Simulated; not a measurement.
An input:

```yaml
crystal:
  lattice:
    - [3.8793238081, 0.0, 0.0]
    - [-1.939661904, 3.3595929673, 0.0]
    - [0.0, 0.0, 6.3349357786]
  atoms:
    - { symbol: Yb, position: [0.3333333333, 0.6666666667, 0.25] }
    - { symbol: Yb, position: [0.6666666667, 0.3333333333, 0.75] }
hamiltonian:
  xc: pbesol
  pseudopotentials:
    kind: paw
    paw:
      Yb: "pseudopotentials/Yb.paw"
basis:
  ecutwfc: 420
  fft_grid_basis: typed
kpoints:
  mp_grid: { grid: [9, 9, 5], shift: [0, 0, 0] }
magnetization:
  spin_polarized: false
scf:
  occupations: { method: fermi_dirac, width: 0.1 }
relax:
  max_steps: 60
  f_tol: 0.01
  cell: {}
```

Terminal output

```
Warning: the record states the generating functional pbe (its physics header spells it `PBE`), which answers neither for hamiltonian.xc's functional nor for the pbesol family's — results may be inconsistent (PPs are generated against a specific XC)
band count auto-derived: 30 (N_el = 48.0; filled up to band 24; 29 by the electrons, moments and atoms)
Engine: dft, aarch64-unknown-linux-gnu
Pseudopotentials: kind: paw
Pseudopotential: Yb, paw, valence charge 24, recommended cutoff 420 eV (normal) 
Functional definition: PBEsol
  exchange = pbesol_x
  correlation = pbesol_c
Crystal: 2 atoms, lattice volume = 82.563 Å³
Basis set: ecut = 420 eV, 1653 PW (Γ), exchange–correlation on 54×54×90 points (8 copies of the dense FFT grid, shifted against one another)
Bands: 30, of which v1, the nominal top of the filled ones, is band 24 counted from 1 (23 counted from 0)
Symmetry: 24 space group operations
Space group: P63/mmc (ITA 194), of the structure as read, at distance tolerance 4.4e-5 Å
k-points: 36 of 405
Non-local potential: Yb, projectors of the file, l = 0: 3, l = 1: 2, l = 2: 2, l = 3: 3
PAW form: soft (Blöchl's): semilocal exchange-correlation on the pseudo side does not see the compensation charge
PAW frozen core: Yb, regenerated for the run's functional, and the local potential with it (the file was generated under x = pbe(κ = 0.804, μ = 0.2195149727645171), c = pbe(β = 0.06672455060314922))
PAW one-centre angular grid: Yb, 590 points (default); XC on 64 Gauss nodes
Initial density: superposition of atomic densities (neutral atoms: chi_scale 0, normalization atom), corrected by the library's trained network
Initial wavefunctions: pseudopotential atomic-orbital guess
Functional: x = pbesol(κ = 0.804, μ = 0.12345679012345678), c = pbesol(β = 0.046)
SCF iter   1: F=—  HF=-27352.877597 eV  |F-HF|=—  |Δ(HF+E_count)|=         —  Δρ=3.87e-3  dr2=1.18e-2  ethr=1.77e-3  ⟨swp⟩=5.8  Hψ=4353  notcnv=0
SCF iter   2: F=—  HF=-27352.865756 eV  |F-HF|=—  |Δ(HF+E_count)|=   1.18e-2  Δρ=2.22e-3  dr2=4.07e-3  ethr=2.46e-5  ⟨swp⟩=1.9  Hψ=2094  notcnv=0
SCF iter   3: F=—  HF=-27352.863976 eV  |F-HF|=—  |Δ(HF+E_count)|=   1.78e-3  Δρ=2.43e-4  dr2=6.64e-5  ethr=8.47e-6  ⟨swp⟩=1.2  Hψ=1271  notcnv=0
SCF iter   4: F=—  HF=-27352.864034 eV  |F-HF|=—  |Δ(HF+E_count)|=   5.87e-5  Δρ=1.61e-4  dr2=2.83e-5  ethr=1.38e-7  ⟨swp⟩=2.2  Hψ=1955  notcnv=0
SCF iter   5: F=—  HF=-27352.864018 eV  |F-HF|=—  |Δ(HF+E_count)|=   1.65e-5  Δρ=1.94e-4  dr2=3.64e-5  ethr=5.89e-8  ⟨swp⟩=2.0  Hψ=1979  notcnv=0
SCF iter   6: F=—  HF=-27352.864020 eV  |F-HF|=—  |Δ(HF+E_count)|=   2.04e-6  Δρ=8.21e-5  dr2=6.34e-6  ethr=5.89e-8  ⟨swp⟩=1.0  Hψ=1080  notcnv=0
SCF iter   7: F=—  HF=-27352.864019 eV  |F-HF|=—  |Δ(HF+E_count)|=   7.35e-7  Δρ=1.90e-5  dr2=2.72e-7  ethr=1.32e-8  ⟨swp⟩=2.4  Hψ=1803  notcnv=0
SCF iter   8: F=—  HF=-27352.864018 eV  |F-HF|=—  |Δ(HF+E_count)|=   8.15e-7  Δρ=8.12e-6  dr2=4.08e-8  ethr=2.08e-10  ⟨swp⟩=6.2  Hψ=5466  notcnv=0
...
iter 1 solved again at ethr=1.28e-7 eV; its pass at ethr=3.10e-3 eV (dr2=6.14e-5 eV) is discarded
SCF iter   1: F=—  HF=-27353.082115 eV  |F-HF|=—  |Δ(HF+E_count)|=         —  Δρ=3.99e-6  dr2=1.60e-9  ethr=1.28e-7  ⟨swp⟩=4.9  Hψ=8609  notcnv=0
eigensolver tolerance schedule: the retry pair's looser diagonalisation over-reported the residual by 38297.99 of it (diagonalisation noise at an unbounded share of the residual, at the tolerance the schedule requests for it); recorded, not acted on — ethr = c·dr2/N_el stays at c = 1.0e-1
SCF iter   2: F=—  HF=-27353.082118 eV  |F-HF|=—  |Δ(HF+E_count)|=   3.61e-6  Δρ=5.37e-6  dr2=1.50e-8  ethr=3.34e-12  ⟨swp⟩=4.9  Hψ=4036  notcnv=0
SCF iter   3: F=—  HF=-27353.082118 eV  |F-HF|=—  |Δ(HF+E_count)|=   2.31e-9  Δρ=2.15e-6  dr2=2.88e-9  ethr=3.34e-12  ⟨swp⟩=2.0  Hψ=1861  notcnv=0
SCF iter   4: F=—  HF=-27353.082118 eV  |F-HF|=—  |Δ(HF+E_count)|=  1.82e-11  Δρ=4.69e-7  dr2=1.52e-10  ethr=3.34e-12  ⟨swp⟩=2.2  Hψ=1901  notcnv=0
SCF iter   5: F=—  HF=-27353.082118 eV  |F-HF|=—  |Δ(HF+E_count)|=  1.09e-11  Δρ=3.22e-7  dr2=4.82e-11  ethr=1.00e-12  ⟨swp⟩=1.1  Hψ=1082  notcnv=0
SCF iter   6: F=-27353.082118 eV  HF=-27353.082118 eV  |F-HF|=2.18e-11  |Δ(HF+E_count)|=  7.28e-12  Δρ=1.20e-7  dr2=5.47e-12  ethr=1.00e-12  ⟨swp⟩=6.5  Hψ=6689  notcnv=0
SCF 6 converged in 6 iterations: F = -27353.082118 eV  dr2 = 5.47e-12
relax step   6: F+E_penalty+E_count = -27353.08211819 eV  Δ(F+E_penalty+E_count) = +6.311e-5 eV  max|allowed force component| = 2.660e-17 eV/Å  Δτ_max = 0.0000 Å  P = +0.022 GPa  Ω = 64.551 Å³  stress off target by 2.28e-2 GPa  SCF on the basis re-selected at this cell (its energy is not comparable with the rows above)  (6 SCF iters)
basis re-selected at this cell: Δ(F+E_penalty+E_count) = +6.311e-5 eV, ΔP = -0.001 GPa vs the last step (what re-selecting the basis moved, of the pressure what is left beyond the Pulay correction that the steps carried, after the strain that the cell walked since its last selection, with what the two solves' SCF thresholds leave and, on support functions, any second-order correction that the steps lacked; it is no measure of the basis error at this ecutwfc). This SCF's stress stands 2.28e-2 GPa from its target on what of the cell is left free (relax.cell.stress_tol is 5.00e-2 GPa) and its largest allowed force component is 2.66e-17 eV/Å (relax.f_tol is 1.00e-2 eV/Å): within both
SCF converged after 6 iterations
Free energy (F): -27353.082118 eV
Harris-Foulkes:  -27353.082118 eV  (|F-HF|=2.18e-11)
Internal energy: -27352.902496 eV  (E = F + TS)
E sigma→0 (E₀):  -27352.992307 eV
Entropy (-TS):   -0.179622 eV (-89.811 meV/atom)
Fermi energy:    11.874809 eV
--- Per-component energies (eV) ---
  E_band       = 54.400752
  E_kinetic    = 713.780568
  E_local      = -12114.656896  (includes V_loc(G=0)·N_el)
  E_nonlocal   = 1101.391063
  E_hartree    = 5262.408268
  E_xc         = -325.258830
  E_vxc        = -407.004740  (∫ρ·V_xc dr)
  E_paw        = -14469.007928  (= ΣΔE_a)
  E_vpaw       = 236.073916  (= ΣTr[D̂ρ^β])
  E_aug_tail   = 0.000005  (compensation charges beyond the density's cutoff)
  E_ewald      = -7523.817135
  E_core_change = 2.258388  (= ΣΔE_core)
  E_smearing   = -0.179622  (= −TS)
  E_closure    = -0.000000  (closes the sum)
  Σ components = -27353.082118   (vs F -27353.082118, Δ=0.00e0)
--- Forces (eV/Å), atoms counted from 1 ---
  atom   1  Yb    -0.00000000     0.00000000    -0.00000000
  atom   2  Yb     0.00000000    -0.00000000     0.00000000
  max |Σ_I F_I| component: 3.47e-18 eV/Å
--- Stress (GPa, compression-positive) ---
        0.022250       0.000000      -0.000000
       -0.000000       0.022250       0.000000
       -0.000000       0.000000       0.022808
  P = ⅓ Tr σ = 0.0224 GPa (0.224 kbar)
--- Relaxed structure (4 steps of the walk, 4 accepted, 2 SCFs on fresh bases) ---
  F+E_penalty+E_count = -27353.08211819 eV   max|allowed force component| = 2.660e-17 eV/Å   (the final SCF, on the basis selected at the relaxed cell)
  cell:  # Å, volume = 64.5512 Å³
    - [3.568202295082644, -2.655228480896486e-11, -1.1203113847284779e-17]
    - [-1.7841011475183268, 3.0901538333967835, 5.601556923570188e-18]
    - [-1.8294684912592722e-17, -4.9033449500328284e-33, 5.854293975474913]
  atoms:
    - { symbol: Yb, position: [0.33333333333333326, 0.6666666666666665, 0.25] }
    - { symbol: Yb, position: [0.6666666666666665, 0.3333333333333332, 0.7500000000000001] }
```

The PBEsol relaxation behind this (2 atoms in its input) took 16 s of wall time on 2 threads of Arm Neoverse V1. The host was shared, so the time is rough. The program was a development build.
